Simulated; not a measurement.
CrN:

```
Cr N
1.0
     2.60648    0.00000    0.00000
     0.00000    2.60648    0.00000
     0.00000    0.00000    2.60648
Cr N
1 1
Cartesian
  0.0000 0.0000 0.0000
  1.3032 1.3032 1.3032
```

The cell comes from a database or a generator and needn't be the stable form of this composition.

Base run:

* Program: an electronic-structure code
* Functional: PBE
* Potentials or basis: built-in PAW
* Cutoff: 420 eV
* Density cutoff: 1680 eV
* k mesh: 10 × 10 × 10
* Occupations: fermi-dirac, width 0.05 eV
* Spin: collinear spin, ferromagnetic start
* Starting moments: [3.0, 0.0] μB
* Hubbard terms: Cr d U = 1 eV

Its results: band gap on the k mesh none (metal or under the smearing width); pressure -25.2 GPa; net moment 1.15 μB per cell; site moments Cr +1.29; N -0.29 μB.

Task: The run is repeated on the same cell with these changes: hubbard terms from Cr d U = 1 eV to Cr d U = 8 eV. What comes out?

Result: Band gap on the k mesh none (metal or under the smearing width); pressure 42.4 GPa; net moment 3.01 μB per cell; site moments Cr +3.46; N -0.96 μB.

Caveats: the magnetic or orbital state may not be the lowest; a cell with one magnetic atom can't hold antiferromagnetic order, which such compounds often take; the pressure on the cell as given is tens of GPa (some runs).

Not every run made on this cell is shown here.

Run times: of two timed runs behind this (PBE+U band structure; inputs of 2 atoms), the shorter took 5.1 s of wall time and the longer 2.1 min, on 2 threads of Arm Neoverse N1. Launch command: `dft run input.yaml --threads 2 --pin off --max-ram 5632MiB --backend cpu --events-out ev --progress --plain --runs-dir out`. The hosts were shared with other jobs. The program was a development build.
